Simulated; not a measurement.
Zr₃TiB₄: a bulk modulus from differences

The cell was found from a structure generator's guess, not taken from experiment.

These are results of DFT PBE, scalar-relativistic, plane waves, PAW, not measurements. Plane waves to 420 eV, a 6×6×10 mesh through Γ for the 8-atom cell and 0.10 eV Gaussian smearing; no spin polarisation.

```cif
data_structure
_symmetry_space_group_name_H-M 'Cmmm'
_symmetry_Int_Tables_number 65
_cell_length_a 6.7932
_cell_length_b 9.6287
_cell_length_c 3.4198
_cell_angle_alpha 90.000
_cell_angle_beta 90.000
_cell_angle_gamma 90.000
_cell_volume 223.69
loop_
_atom_site_label
_atom_site_type_symbol
_atom_site_symmetry_multiplicity
_atom_site_Wyckoff_symbol
_atom_site_fract_x
_atom_site_fract_y
_atom_site_fract_z
_atom_site_occupancy
Zr1 Zr 4 e 0.25000 0.75000 0.00000 1
Zr2 Zr 2 c 0.50000 0.00000 0.50000 1
Ti1 Ti 2 d 0.00000 0.00000 0.50000 1
B1 B 4 g 0.76505 0.00000 0.00000 1
B2 B 4 j 0.50000 0.74200 0.50000 1
```

The cell was set to several volumes, with shape and atoms relaxed at each where symmetry leaves them free. Pressure is positive in compression, and energies count from the lowest row. No row has a gap on its mesh.

| row | V (Å³/atom) | P (GPa) | ΔE (meV/atom) |
| --- | --- | --- | --- |
| 1 | 12.303 | 26.41 | 124.4 |
| 2 | 12.722 | ? | ? |
| 3 | 13.142 | 11.26 | 27.9 |
| 4 | 13.561 | 5.21 | 6.6 |
| 5 | 13.980 | -0.01 | 0.0 |
| 6 | 14.400 | -4.50 | 6.1 |
| 7 | 14.819 | -8.38 | 23.2 |
| 8 | 15.379 | -12.74 | 60.4 |

Question: Find B = −V·ΔP/ΔV from rows 4 and 6 and from rows 1 and 3, and from the two its slope B′ and its value B0 at zero pressure.

Answer: Rows 4 and 6 give −(13.561 + 14.400)/2 × (-4.50 − (5.21))/(14.400 − 13.561) = 161.8 GPa at a mean pressure of 0.35 GPa. Rows 1 and 3 give −(12.303 + 13.142)/2 × (11.26 − (26.41))/(13.142 − 12.303) = 229.7 GPa at a mean pressure of 18.84 GPa. So B′ = (229.7 − 161.8)/(18.84 − (0.35)) = 3.67 and B0 = 161.8 − 3.67 × (0.35) = 160.5 GPa. A third-order Birch–Murnaghan fit to all the energies gives B0 = 161.4 GPa and B′ = 3.9.

Question: Estimate the pressure and energy of row 2.

Answer: From row 5, V0 = 13.980 × (1 + (-0.01)/160.5) = 13.979 Å³/atom. Murnaghan's form P = (B0/B′)·[(V0/V)^B′ − 1] gives (160.5/3.67) × [(13.979/12.722)^3.67 − 1] = 18.07 GPa; the computed pressure is 18.27 GPa, so the estimate is off by -0.20 GPa. The work of compression from row 3, with the mean of the two pressures, gives ΔE = 27.9 + (18.07 + 11.26)/2 × (13.142 − 12.722)/160.2 × 1000 = 66.3 meV/atom (1 eV/Å³ = 160.2 GPa); the computed value is 66.3 meV/atom.

All volumes keep the k mesh of the relaxed cell. A later test with randomly moved atoms came back to the same energy, though modes that don't fit the test's cell weren't probed.

The compound stiffens steadily under compression, and the differences and the fit agree closely on B0, at 160.5 and 161.4 GPa. The lower B′ from differences, 3.67 against 3.9, is probably because it is an average over a wide pressure range, in which the slope of B itself usually falls as pressure rises.

The structure suggests why the modulus is moderate for a boride. Boron sits in octahedral holes of a metal lattice, an ordered rock-salt arrangement, and its boron neighbours are much too far away for covalent bonds. Resistance to compression must therefore come from metal d–boron p bonding and from the repulsion of overlapping shells, without the stiff boron network that makes the diborides of titanium and zirconium so hard to compress. Titanium monoboride, too, normally forms boron chains, so this arrangement may well not be the preferred one at this composition. The equation of state describes this one structure and can't show whether it would survive against a diboride and leftover metal.

Wall time of the runs with 8 atoms in the input, where recorded: PBE fixed-volume relaxation (7 runs), 29 to 33 s each; PBE cell relaxation (2 runs), 14 to 48 s each. They ran on one thread of Intel Xeon 6975P-C (Granite Rapids). Launch command: `dft run input.yaml --threads 1 --pin off --max-ram 2560MiB --backend cpu --events-out ev --progress --plain --runs-dir out`. This isn't a like-for-like benchmark. The hosts were shared, so the times are rough. The program was a development build.
